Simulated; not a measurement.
Geometry optimisation: input, command and trajectory.

```yaml
crystal:
  lattice:
    - [1.7007418698, 0.9819237763, 6.5850150893]
    - [-1.7007418698, 0.9819237763, 6.5850150893]
    - [0.0, -1.9638475526, 6.5850150893]
  atoms:
    - { symbol: "Y", position: [0.7484, 0.7484, 0.7484] }
    - { symbol: "Y", position: [0.5849, 0.5849, 0.5849] }
    - { symbol: P, position: [0.0, 0.0, 0.0] }
basis:
  ecutwfc: 420
kpoints:
  mp_grid: { grid: [6, 6, 6] }
hamiltonian:
  xc: pbe
scf:
  occupations: { method: gaussian, width: 0.1 }
  lower_state_search: "off"
output:
  forces: true
  stress: true
  eigenvalues: true
relax:
  adjacent_minimum: "off"
  f_tol: 0.04
  max_steps: 70
  cell: { stress_tol: 0.4 }
```

```bash
dft run input.yaml --threads 1 --pin off --max-ram 2560MiB --backend cpu --events-out ev --progress --plain --runs-dir out
```

Level of theory: DFT PBE, scalar-relativistic, plane waves, PAW.

Of 7 frames 7 are shown, positions in Å and forces in eV/Å; the SCF threshold varies from step to step. Steps run on the plane waves of an earlier cell, with a Pulay correction in the pressure. The basis is chosen afresh for the last frame, the zero of the energies, and at times for earlier ones too; energy and pressure step there, also at an unchanged geometry. Here that happened at step 7 (-2 meV/atom, 0.1 GPa); the frames before carry an error of that size.

```xyz
3
Lattice="1.7007 0.9819 6.5850 -1.7007 0.9819 6.5850 0.0000 -1.9638 6.5850" Properties=species:S:1:pos:R:3:forces:R:3 pbc="T T T" step=1 free_energy_over_end_meV_per_atom=591.43 pressure_GPa=27.69
Y     0.0000    0.0000   14.7847    0.0000    0.0000    3.2228
Y     0.0000    0.0000   11.5547    0.0000    0.0000   -3.1690
P     0.0000    0.0000    0.0000    0.0000    0.0000   -0.0538
3
Lattice="1.7836 1.0297 6.7355 -1.7836 1.0297 6.7355 0.0000 -2.0595 6.7355" Properties=species:S:1:pos:R:3:forces:R:3 pbc="T T T" step=2 free_energy_over_end_meV_per_atom=144.22 pressure_GPa=7.85
Y     0.0000    0.0000   15.2702    0.0000    0.0000   -0.0950
Y     0.0000    0.0000   11.6728    0.0000    0.0000    0.1078
P     0.0000    0.0000   -0.0018    0.0000    0.0000   -0.0129
3
Lattice="1.8664 1.0776 6.7179 -1.8664 1.0776 6.7179 0.0000 -2.1552 6.7179" Properties=species:S:1:pos:R:3:forces:R:3 pbc="T T T" step=3 free_energy_over_end_meV_per_atom=34.77 pressure_GPa=3.09
Y     0.0000    0.0000   15.1620    0.0000    0.0000    0.4383
Y     0.0000    0.0000   11.7113    0.0000    0.0000   -0.4398
P     0.0000    0.0000   -0.0023    0.0000    0.0000    0.0015
3
Lattice="1.9210 1.1091 6.3967 -1.9210 1.1091 6.3967 0.0000 -2.2182 6.3967" Properties=species:S:1:pos:R:3:forces:R:3 pbc="T T T" step=4 free_energy_over_end_meV_per_atom=5.80 pressure_GPa=1.32
Y     0.0000    0.0000   14.4995    0.0000    0.0000   -0.0307
Y     0.0000    0.0000   11.0892    0.0000    0.0000    0.0335
P     0.0000    0.0000   -0.0026    0.0000    0.0000   -0.0028
3
Lattice="1.9284 1.1133 6.5330 -1.9284 1.1133 6.5330 0.0000 -2.2267 6.5330" Properties=species:S:1:pos:R:3:forces:R:3 pbc="T T T" step=5 free_energy_over_end_meV_per_atom=2.85 pressure_GPa=-0.40
Y     0.0000    0.0000   14.7966    0.0000    0.0000   -0.1230
Y     0.0000    0.0000   11.3370    0.0000    0.0000    0.1287
P     0.0000    0.0000   -0.0023    0.0000    0.0000   -0.0057
3
Lattice="1.9288 1.1136 6.5044 -1.9288 1.1136 6.5044 0.0000 -2.2272 6.5044" Properties=species:S:1:pos:R:3:forces:R:3 pbc="T T T" step=6 free_energy_over_end_meV_per_atom=2.25 pressure_GPa=-0.01
Y     0.0000    0.0000   14.7263    0.0000    0.0000   -0.0130
Y     0.0000    0.0000   11.2930    0.0000    0.0000    0.0152
P     0.0000    0.0000   -0.0025    0.0000    0.0000   -0.0023
3
Lattice="1.9288 1.1136 6.5044 -1.9288 1.1136 6.5044 0.0000 -2.2272 6.5044" Properties=species:S:1:pos:R:3:forces:R:3 pbc="T T T" step=7 free_energy_over_end_meV_per_atom=0.00 pressure_GPa=0.10
Y     0.0000    0.0000   14.7263    0.0000    0.0000   -0.0130
Y     0.0000    0.0000   11.2930    0.0000    0.0000    0.0153
P     0.0000    0.0000   -0.0025    0.0000    0.0000   -0.0023
```

The start puts this composition into another compound's structure type, which needn't suit it. At the end the space group is R3m (tolerance 0.05 Å).

Time: 33 s on 1 thread of Arm Neoverse V2, with other jobs on the host, peak memory 0.37 GiB.

The k mesh is coarse.